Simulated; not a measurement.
**PbSe (Clausthalite, Fm-3m): modes against uniaxial strain along [110]**

Aim: how do the optical modes of PbSe (Clausthalite, Fm-3m) shift and split under this strain?

Main program and level: unnamed code; DFT LDA, scalar-relativistic, plane waves, PAW; PAW set soft_1.

### Step 1. The structure

Symmetry: Fm-3m, No. 225, cubic system. Conventional cell: a = 6.121 Å, b = 6.121 Å, c = 6.121 Å, α = 90.00°, β = 90.00°, γ = 90.00°. Se has 6 Pb at 3.06 Å nearest. Pb has 6 Se at 3.06 Å nearest. Farther neighbours and most contacts between anions are not listed.

### Step 2. Relaxation

Harmonic phonons are second derivatives at a point where the forces vanish, and they are wanted at zero stress, so atoms and cell are relaxed first.

Contents of input.yaml:

```yaml
crystal:
  lattice:
    - [0.0, 3.06065, 3.06065]
    - [3.06065, 0.0, 3.06065]
    - [3.06065, 3.06065, 0.0]
  atoms:
    - { symbol: Se, position: [0.5, 0.5, 0.5] }
    - { symbol: Pb, position: [0.0, 0.0, 0.0] }
kpoints:
  mp_grid: { grid: [10, 10, 10] }
hamiltonian:
  xc: lda
  pseudopotentials: { kind: paw, paw: { folder: soft_1 }, xc_functional: pbe }
scf:
  occupations: { method: gaussian, width: 0.01 }
output:
  forces: true
  stress: true
  eigenvalues: true
relax:
  adjacent_minimum: "off"
  f_tol: 0.005
  max_steps: 80
  cell: { stress_tol: 0.05 }
```

Command:

```
dft run input.yaml --threads 4 --pin off --max-ram 10240MiB --backend cpu --events-out ev --progress --plain --runs-dir out
```

Numbers of over 12 decimals in the logs are rounded to 6 here.

The program printed:

```text
Engine: dft, x86_64-unknown-linux-gnu
Pseudopotentials: kind: paw
Pseudopotential: Se, paw, valence charge 16, recommended cutoff 420 eV (normal), soft_1/Se.paw
Pseudopotential: Pb, paw, valence charge 14, recommended cutoff 420 eV (normal), soft_1/Pb.paw
Functional definition: SPW92
  exchange = slater_x
  correlation = pw_c
Crystal: 2 atoms, lattice volume = 57.342 Å³
Basis set: ecut = 420 eV, 1139 PW (Γ)
Bands: 19, of which v1, the nominal top of the filled ones, is band 15 counted from 1 (14 counted from 0)
Symmetry: 48 space group operations
Space group: Fm-3m (ITA 225), of the structure as read, at distance tolerance 3.9e-5 Å
k-points: 47 of 1000
Non-local potential: Se, projectors of the file, l = 0: 2, l = 1: 2, l = 2: 3, l = 3: 1
Non-local potential: Pb, projectors of the file, l = 0: 2, l = 1: 2, l = 2: 2, l = 3: 1
PAW form: soft (Blöchl's): semilocal exchange-correlation on the pseudo side does not see the compensation charge
PAW frozen core: Se, regenerated for the run's functional, and the local potential with it (the file was generated under x = pbe(κ = 0.804, μ = 0.219515), c = pbe(β = 0.066725))
PAW frozen core: Pb, regenerated for the run's functional, and the local potential with it (the file was generated under x = pbe(κ = 0.804, μ = 0.219515), c = pbe(β = 0.066725))
PAW one-centre angular grid: Se, 590 points (default); XC on 64 Gauss nodes
PAW one-centre angular grid: Pb, 590 points (default); XC on 64 Gauss nodes
Initial density: superposition of atomic densities (chi_scale 0.1, normalization cell, long waves kept (reshape's long-wave potential 0.00 eV rms))
Initial wavefunctions: pseudopotential atomic-orbital guess
Functional: x = slater, c = lda
SCF iter   1: F=—  HF=-16988.541381 eV  |F-HF|=—  |Δ(HF+E_count)|=         —  Δρ=2.02e-2  dr2=3.73e-1  ethr=3.10e-3  ⟨swp⟩=6.9  Hψ=4477  notcnv=0
preconditioner: auto → none  [insulator: Δε(μ)=0.396 eV  Ē_g=15.143 eV  σ=0.010 eV  W_gap=1.00  n_scr=14 (ndim 8)  ℏωp=21.9 eV  f_vac=0.000  D(μ)=0.00/eV (n_scr^D=0)  ε∞_Penn≈3.1]
SCF iter   2: F=—  HF=-16988.459046 eV  |F-HF|=—  |Δ(HF+E_count)|=   8.23e-2  Δρ=9.71e-3  dr2=8.27e-2  ethr=1.24e-3  ⟨swp⟩=2.0  Hψ=1438  notcnv=0
SCF iter   3: F=—  HF=-16988.437164 eV  |F-HF|=—  |Δ(HF+E_count)|=   2.19e-2  Δρ=9.03e-4  dr2=3.10e-4  ethr=2.76e-4  ⟨swp⟩=2.5  Hψ=1255  notcnv=0
SCF iter   4: F=—  HF=-16988.436968 eV  |F-HF|=—  |Δ(HF+E_count)|=   1.96e-4  Δρ=2.96e-4  dr2=1.93e-5  ethr=1.03e-6  ⟨swp⟩=2.0  Hψ=2034  notcnv=0
SCF iter   5: F=—  HF=-16988.436966 eV  |F-HF|=—  |Δ(HF+E_count)|=   1.94e-6  Δρ=8.78e-5  dr2=2.52e-6  ethr=6.45e-8  ⟨swp⟩=2.0  Hψ=1598  notcnv=0
SCF iter   6: F=-16988.436965 eV  HF=-16988.436965 eV  |F-HF|=2.28e-8  |Δ(HF+E_count)|=   4.07e-7  Δρ=1.97e-5  dr2=6.30e-8  ethr=3.33e-10  ⟨swp⟩=4.3  Hψ=4691  notcnv=0
SCF 1 converged in 6 iterations: F = -16988.436965 eV  dr2 = 6.30e-8
  greatest PAW one-centre occupation: 1.000 electrons in one spin orbital (limit 2), on the Se atom at site 0 (counted from 0), in its partial waves of l = 2
relax step   1: F+E_penalty+E_count = -16988.43696518 eV  Δ(F+E_penalty+E_count) = +0.000e0 eV  max|allowed force component| = 4.240e-30 eV/Å  Δτ_max = 0.0000 Å  P = -2.100 GPa  Ω = 57.342 Å³  (6 SCF iters, dr2 threshold 1.00e-7 eV, accepted)
Crystal: 2 atoms, lattice volume = 53.999 Å³
Basis set: ecut = 420 eV, 1067 PW (Γ)
Initial density: handed on by an earlier stage of this run
Initial wavefunctions: those handed on with the density
iter 1 solved again at ethr=4.56e-6 eV; its pass at ethr=3.10e-3 eV (dr2=1.37e-3 eV) is discarded
SCF iter   1: F=—  HF=-16988.448495 eV  |F-HF|=—  |Δ(HF+E_count)|=         —  Δρ=1.33e-3  dr2=1.29e-3  ethr=4.56e-6  ⟨swp⟩=2.5  Hψ=6004  notcnv=0
preconditioner: auto → none  [insulator: Δε(μ)=0.017 eV  Ē_g=15.415 eV  σ=0.010 eV  W_gap=0.77  n_scr=14 (ndim 8)  ℏωp=22.6 eV  f_vac=0.009  D(μ)=0.44/eV (n_scr^D=0)  ε∞_Penn≈3.1]
SCF iter   2: F=—  HF=-16988.448202 eV  |F-HF|=—  |Δ(HF+E_count)|=   2.93e-4  Δρ=6.54e-4  dr2=2.88e-4  ethr=4.31e-6  ⟨swp⟩=2.0  Hψ=1108  notcnv=0
SCF iter   3: F=—  HF=-16988.448141 eV  |F-HF|=—  |Δ(HF+E_count)|=   6.18e-5  Δρ=9.21e-5  dr2=2.66e-6  ethr=9.59e-7  ⟨swp⟩=2.0  Hψ=1265  notcnv=0
SCF iter   4: F=—  HF=-16988.448138 eV  |F-HF|=—  |Δ(HF+E_count)|=   2.90e-6  Δρ=3.11e-5  dr2=1.72e-7  ethr=8.88e-9  ⟨swp⟩=2.0  Hψ=1598  notcnv=0
iter 5 did not close the SCF: its close was put off for the readings that it lacked (scf_convergence_deferred on its scf_iter line)
SCF iter   5: F=-16988.448138 eV  HF=-16988.448138 eV  |F-HF|=3.79e-9  |Δ(HF+E_count)|=   2.03e-8  Δρ=3.08e-6  dr2=2.77e-9  ethr=5.72e-10  ⟨swp⟩=2.0  Hψ=1598  notcnv=0
SCF iter   6: F=-16988.448138 eV  HF=-16988.448138 eV  |F-HF|=2.58e-10  |Δ(HF+E_count)|=   1.92e-9  Δρ=8.12e-7  dr2=3.59e-10  ethr=9.23e-12  ⟨swp⟩=1.0  Hψ=2697  notcnv=0
SCF 2 converged in 6 iterations: F = -16988.448138 eV  dr2 = 3.59e-10
relax step   2: F+E_penalty+E_count = -16988.44813767 eV  Δ(F+E_penalty+E_count) = -1.117e-2 eV  max|allowed force component| = 1.972e-29 eV/Å  Δτ_max = 0.0000 Å  P = +1.199 GPa  Ω = 53.999 Å³  energy of the carried Pulay correction = +5.148e-4 eV  (6 SCF iters, dr2 threshold 2.00e-7 eV, accepted)
Crystal: 2 atoms, lattice volume = 55.168 Å³
iter 1 solved again at ethr=8.09e-7 eV; its pass at ethr=3.10e-3 eV (dr2=2.43e-4 eV) is discarded
SCF iter   1: F=—  HF=-16988.452308 eV  |F-HF|=—  |Δ(HF+E_count)|=         —  Δρ=5.00e-4  dr2=1.90e-4  ethr=8.09e-7  ⟨swp⟩=2.5  Hψ=6151  notcnv=0
preconditioner: auto → none  [insulator: Δε(μ)=0.059 eV  Ē_g=15.321 eV  σ=0.010 eV  W_gap=1.00  n_scr=14 (ndim 8)  ℏωp=22.4 eV  f_vac=0.016  D(μ)=0.00/eV (n_scr^D=0)  ε∞_Penn≈3.1]
SCF iter   2: F=—  HF=-16988.452265 eV  |F-HF|=—  |Δ(HF+E_count)|=   4.29e-5  Δρ=2.44e-4  dr2=3.25e-5  ethr=6.34e-7  ⟨swp⟩=2.0  Hψ=1240  notcnv=0
SCF iter   3: F=—  HF=-16988.452261 eV  |F-HF|=—  |Δ(HF+E_count)|=   4.26e-6  Δρ=1.05e-4  dr2=6.91e-6  ethr=1.08e-7  ⟨swp⟩=2.9  Hψ=1590  notcnv=0
SCF iter   4: F=-16988.452260 eV  HF=-16988.452260 eV  |F-HF|=3.82e-10  |Δ(HF+E_count)|=   8.38e-7  Δρ=1.61e-5  dr2=5.73e-8  ethr=6.67e-10  ⟨swp⟩=4.4  Hψ=4208  notcnv=0
SCF 3 converged in 4 iterations: F = -16988.452260 eV  dr2 = 5.73e-8
relax step   3: F+E_penalty+E_count = -16988.45225967 eV  Δ(F+E_penalty+E_count) = -4.122e-3 eV  max|allowed force component| = 1.512e-30 eV/Å  Δτ_max = 0.0000 Å  P = -0.031 GPa  Ω = 55.168 Å³  energy of the carried Pulay correction = +3.297e-4 eV  (4 SCF iters, dr2 threshold 2.00e-7 eV, accepted)
Initial wavefunctions: pseudopotential atomic-orbital guess (no wavefunctions were taken with the density)
iter 1 solved again at ethr=5.82e-8 eV; its pass at ethr=3.10e-3 eV (dr2=1.74e-5 eV) is discarded
SCF iter   1: F=—  HF=-16988.451942 eV  |F-HF|=—  |Δ(HF+E_count)|=         —  Δρ=4.30e-5  dr2=1.65e-7  ethr=5.82e-8  ⟨swp⟩=3.5  Hψ=7317  notcnv=0
preconditioner: auto → none  [insulator: Δε(μ)=0.058 eV  Ē_g=15.325 eV  σ=0.010 eV  W_gap=1.00  n_scr=14 (ndim 8)  ℏωp=22.4 eV  f_vac=0.016  D(μ)=0.00/eV (n_scr^D=0)  ε∞_Penn≈3.1]
SCF iter   2: F=—  HF=-16988.451942 eV  |F-HF|=—  |Δ(HF+E_count)|=   3.83e-7  Δρ=2.13e-5  dr2=3.99e-8  ethr=5.49e-10  ⟨swp⟩=2.0  Hψ=1595  notcnv=0
SCF iter   3: F=—  HF=-16988.451942 eV  |F-HF|=—  |Δ(HF+E_count)|=   3.04e-8  Δρ=4.88e-6  dr2=8.13e-9  ethr=1.33e-10  ⟨swp⟩=2.1  Hψ=1113  notcnv=0
SCF iter   4: F=—  HF=-16988.451942 eV  |F-HF|=—  |Δ(HF+E_count)|=  6.33e-10  Δρ=1.29e-6  dr2=1.03e-9  ethr=2.71e-11  ⟨swp⟩=2.8  Hψ=1532  notcnv=0
SCF iter   5: F=-16988.451942 eV  HF=-16988.451942 eV  |F-HF|=1.09e-11  |Δ(HF+E_count)|=  3.06e-10  Δρ=2.67e-7  dr2=1.83e-11  ethr=1.00e-12  ⟨swp⟩=4.9  Hψ=4870  notcnv=0
SCF 4 converged in 5 iterations: F = -16988.451942 eV  dr2 = 1.83e-11
relax step   4: F+E_penalty+E_count = -16988.45194164 eV  Δ(F+E_penalty+E_count) = +3.180e-4 eV  max|allowed force component| = 2.627e-30 eV/Å  Δτ_max = 0.0000 Å  P = -0.033 GPa  Ω = 55.168 Å³  stress off target by 3.26e-2 GPa  SCF on the basis re-selected at this cell (its energy is not comparable with the rows above)  (5 SCF iters)
basis re-selected at this cell: Δ(F+E_penalty+E_count) = +3.180e-4 eV, ΔP = -0.001 GPa vs the last step (what re-selecting the basis moved, of the pressure what is left beyond the Pulay correction that the steps carried, after the strain that the cell walked since its last selection, with what the two solves' SCF thresholds leave and, on support functions, any second-order correction that the steps lacked; it is no m [...]
SCF converged after 5 iterations
Free energy (F): -16988.451942 eV
Harris-Foulkes:  -16988.451942 eV  (|F-HF|=1.09e-11)
Internal energy: -16988.451942 eV  (E = F + TS)
E sigma→0 (E₀):  -16988.451942 eV
Fermi energy:    9.288013 eV
--- Per-component energies (eV) ---
  E_band       = -423.557680
  E_kinetic    = 404.605412
  E_local      = -3666.318028  (includes V_loc(G=0)·N_el)
  E_nonlocal   = -40.968611
  E_hartree    = 1786.495416
  E_xc         = -290.401987
  E_vxc        = -230.887854  (∫ρ·V_xc dr)
  E_paw        = -12133.242461  (= ΣΔE_a)
  E_vpaw       = -462.978955  (= ΣTr[D̂ρ^β])
  E_aug_tail   = -0.000354  (compensation charges beyond the density's cutoff)
  E_ewald      = -3050.761064
  E_core_change = 2.139736  (= ΣΔE_core)
  E_smearing   = -0.000000  (= −TS)
  E_closure    = 0.000000  (closes the sum)
  Σ components = -16988.451942   (vs F -16988.451942, Δ=0.00e0)
--- Forces (eV/Å), atoms counted from 1 ---
  atom   1  Se    -0.00000000     0.00000000    -0.00000000
  atom   2  Pb    -0.00000000     0.00000000     0.00000000
  max |Σ_I F_I| component: 5.26e-30 eV/Å
--- Stress (GPa, compression-positive) ---
       -0.032648      -0.000000      -0.000000
       -0.000000      -0.032648      -0.000000
       -0.000000      -0.000000      -0.032648
  P = ⅓ Tr σ = -0.0326 GPa (-0.326 kbar)
--- Band table (eV; the first three rows and the last of 47) ---
  k-point 0: bands = [... 11 lower, 2.8590, 7.2143, 7.2143, 7.2143, 13.9346, 13.9346, 13.9346, 15.6754]
  k-point 1: bands = [... 11 lower, 2.5700, 7.2432, 7.2432, 7.4195, 13.1387, 13.4451, 13.4451, 15.4965]
  k-point 2: bands = [... 11 lower, 1.8774, 7.3292, 7.3292, 7.8706, 11.8747, 12.5163, 12.5163, 15.4695]
  k-point 46: bands = [... 11 lower, 1.0245, 4.4480, 5.0020, 7.9898, 11.4909, 13.7529, 14.5167, 16.2368]
--- Relaxed structure (3 steps of the walk, 3 accepted, 1 SCFs on fresh bases) ---
  F+E_penalty+E_count = -16988.45194164 eV   max|allowed force component| = 2.627e-30 eV/Å   (the final SCF, on the basis selected at the relaxed cell)
  cell:  # Å, volume = 55.1677 Å³
    - [0, 3.021470, 3.021470]
    - [3.021470, 0, 3.021470]
    - [3.021470, 3.021470, 0]
  atoms:
    - { symbol: Se, position: [0.5, 0.5, 0.5] }
    - { symbol: Pb, position: [0, 0, 0] }
```

Wall time 20 s (4 threads of AMD EPYC (Zen 3), shared host); peak memory 0.41 GiB.

Step by step:

```csv
step,energy less that of the first step (eV),largest force component (eV/Å),pressure (GPa),volume (Å³)
1,0.0000,0.0000,-2.10,57.34
2,-0.0112,0.0000,1.20,54.00
3,-0.0153,0.0000,-0.03,55.17
4*,-0.0150,0.0000,-0.03,55.17
```

Relaxation steps marked * repeat the geometry before them on a plane-wave basis chosen anew for their cell, so energy and pressure can jump there.

The run keeps the 48 symmetry operations that it works with, so distortions that break them were not tested.

```csv
"conventional cell, symmetrised",before,after,change
a (Å),6.121,6.043,-1.3 %
b (Å),6.121,6.043,-1.3 %
c (Å),6.121,6.043,-1.3 %
volume (Å³/atom),28.67,27.58,-3.8 %
```

Final coordinates:

```xyz
2
Lattice="0.0000 3.0215 3.0215 3.0215 0.0000 3.0215 3.0215 3.0215 0.0000" Properties=species:S:1:pos:R:3 pbc="T T T"
Se    3.0215    3.0215    3.0215
Pb    0.0000    0.0000    0.0000
```

This step gave:

```yaml
pressure: -0.03265 GPa
volume_per_atom: 27.58 Å³
gap_on_the_k_mesh: 0.05845 eV
```

In this step the volume went from 28.67 to 27.58 Å³/atom.

### Step 3. Tight relaxation

Phonons need small forces and stress, so the relaxation is finished with tight tolerances on 12×12×12 k points.

input.yaml, the sections that differ from step 2:

```yaml
crystal:
  lattice:
    - [0.0, 3.0214696028, 3.0214696028]
    - [3.0214696028, 0.0, 3.0214696028]
    - [3.0214696028, 3.0214696028, 0.0]
  atoms:
    - { symbol: Se, position: [0.5, 0.5, 0.5] }
    - { symbol: Pb, position: [0.0, 0.0, 0.0] }
kpoints:
  mp_grid: { grid: [12, 12, 12] }
relax:
  adjacent_minimum: "off"
  f_tol: 0.001
  max_steps: 60
  cell: { stress_tol: 0.01 }
# hamiltonian, scf, output: as in step 2
```

The program printed:

```text
[...]
Crystal: 2 atoms, lattice volume = 55.168 Å³
Basis set: ecut = 420 eV, 1067 PW (Γ)
Bands: 19, of which v1, the nominal top of the filled ones, is band 15 counted from 1 (14 counted from 0)
Symmetry: 48 space group operations
[...]
k-points: 72 of 1728
[...]
k-point 71: bands = [... 11 lower, 0.9759, 4.7181, 4.7181, 8.4065, 11.0081, 14.1517, 14.1517, 16.9940]
--- Relaxed structure (3 steps of the walk, 3 accepted, 1 SCFs on fresh bases) ---
[...]
cell:  # Å, volume = 55.1400 Å³
    - [0, 3.020964, 3.020964]
    - [3.020964, 0, 3.020964]
    - [3.020964, 3.020964, 0]
  atoms:
    - { symbol: Se, position: [0.5, 0.5, 0.5] }
    - { symbol: Pb, position: [0, 0, 0] }
[key lines of the parts left out:]
SCF converged after 4 iterations
Free energy (F): -16988.451681 eV
Fermi energy:    9.296223 eV
P = ⅓ Tr σ = -0.0001 GPa (-0.001 kbar)
```

Elapsed: 26 s, on 4 threads; peak memory 0.42 GiB.

Little changed from the start: no atom moved by 0.005 Å and no cell edge by 0.1 %.

Numbers from this step:

* pressure: -8.40e-5 GPa
* volume per atom: 27.57 Å³
* gap on the k-mesh: 0.05652 eV

The forces vanish by symmetry and the pressure is 0.000 GPa, within the tolerances set. The cell now holds 27.57 Å³/atom.

### Step 4. Modes at rest

Phonons follow from the second derivative of the energy, found here by linear response.

The modes at rest are the reference of the series.

input.yaml, the sections that differ from step 3:

```yaml
crystal:
  lattice:
    - [0.0, 3.0209637445, 3.0209637445]
    - [3.0209637445, 0.0, 3.0209637445]
    - [3.0209637445, 3.0209637445, 0.0]
  atoms:
    - { symbol: Se, position: [0.5, 0.5, 0.5] }
    - { symbol: Pb, position: [0.0, 0.0, 0.0] }
output:
  eigenvalues: true
phonons:
  method: dfpt
# kpoints, hamiltonian, scf: as in step 3
# relax: removed
```

The program printed:

```text
[...]
Crystal: 2 atoms, lattice volume = 55.140 Å³
Basis set: ecut = 420 eV, 1067 PW (Γ), exchange–correlation on 60×60×60 points (8 copies of the dense FFT grid, shifted against one another)
Bands: 19, of which v1, the nominal top of the filled ones, is band 15 counted from 1 (14 counted from 0)
Symmetry: 48 space group operations
k-points: 163 of 1728 (irreducible under 8 space group operations, time reversal used)
[...]
SCF iter   1: F=—  HF=-16988.548532 eV  |F-HF|=—  |Δ(HF+E_count)|=         —  Δρ=2.02e-2  dr2=3.40e-1  ethr=3.10e-3  ⟨swp⟩=6.8  Hψ=15573  notcnv=0
[...]
SCF iter   9: F=-16988.451682 eV  HF=-16988.451682 eV  |F-HF|=0.00e0  |Δ(HF+E_count)|=  7.28e-12  Δρ=2.82e-8  dr2=1.72e-13  ethr=1.00e-12  ⟨swp⟩=5.3  Hψ=13186  notcnv=0
[...]
SCF 1 converged in 9 iterations: F = -16988.451682 eV  dr2 = 1.72e-13
[...]
DFPT response loops at Γ: preconditioner auto → Resta (q_TF=auto, 2.465 Å⁻¹)  ε∞=32.6 (no band partly filled); β = 1.00, the filter's whole step (`scf.mixing.beta` (0.50) is not read by the response loops at its default; to damp them type it under 1.00, their step now; it binds the ground state too); Broyden in place of MSR1
SCF converged after 9 iterations
Free energy (F): -16988.451682 eV
[...]
Internal energy: -16988.451682 eV  (E = F + TS)
E sigma→0 (E₀):  -16988.451682 eV
Fermi energy:    9.296223 eV
[...]
--- Band table (eV; the first three rows and the last of 163) ---
  k-point 0: bands = [... 11 lower, 2.8685, 7.2207, 7.2207, 7.2207, 13.9442, 13.9442, 13.9442, 15.6829]
  k-point 1: bands = [... 11 lower, 2.6633, 7.2407, 7.2407, 7.3674, 13.3491, 13.5873, 13.5873, 15.5418]
  k-point 2: bands = [... 11 lower, 2.1424, 7.3008, 7.3008, 7.7169, 12.2973, 12.8436, 12.8436, 15.4365]
  k-point 162: bands = [... 11 lower, 0.9759, 4.7181, 4.7181, 8.4065, 11.0081, 14.1517, 14.1517, 16.9940]
--- Phonons (Γ-DFPT): 2 representative perturbations + reference, on 163 of 1728 k-points (Σ response iterations 7) ---
  k mesh reduced under 8 symmetry operations, with k and −k counted as one. Each operation leaves every solved perturbation unchanged. A smaller set is not used because it would not reduce the number of displacements times k-points to solve
  ASR residual: 3.381e-5 → 0.000e0 eV/Å²; symmetrization residual: 2.297e-5 eV/Å²
  ASR residual per site (eV/Å²): 3.38e-5 1.09e-6
  Γ frequencies (cm⁻¹): 0.00 0.00 0.00 40.07 40.07 40.07
  non-analytic LO–TO correction: not included (Born effective charges unavailable; polar crystals: no LO–TO splitting at Γ)
```

It took 63 s on 4 threads; peak memory 0.77 GiB; 2.1 min of CPU time.

The column dr2 measures how far the density is from self-consistency, as an energy; F and HF (Harris–Foulkes) agree once it is small.

Numbers from this step:

```yaml
sum_rule_residual_before_enforcement: 3.38e-5 eV/Å²
point_group: m-3m
highest_optical_mode_at_the_zone_centre_no_lo_to_term: 40.07 cm⁻¹
lowest_optical_zone_centre_mode: 40.07 cm⁻¹
```

Without the LO-TO term. Patterns of degenerate modes are one choice out of their space. The modes at Γ (shares of kinetic energy by element, %):

```csv
mode,frequency (cm⁻¹),symmetry,Se %,Pb %
1,0.0,acoustic,28,72
2,0.0,acoustic,28,72
3,0.0,acoustic,28,72
4,40.1,T1u,72,28
5,40.1,T1u,72,28
6,40.1,T1u,72,28
```

Displacements in mode 4 (40.1 cm⁻¹), the largest set to 1:
```
Se1  1.00  0.00  0.00
Pb2 -0.38  0.00  0.00
```

Before it was imposed, the acoustic sum rule was missed by 3.4e-5 eV/Å². Small misses are needed for a sound result but don't prove that mesh and cutoff are converged. The lowest optical mode is real, 40.1 cm⁻¹.

[end of part 1 of 2]

[Logs are printed without paths, hosts, clocks, repeated set-up lines and the standing remarks that a program may print on its own settings, such as how far it seeks lower states.]

[Hosts, paths, dates, database ids (printed as entryN), source tags and the programs' standing remarks are cut or masked in the printed files.]
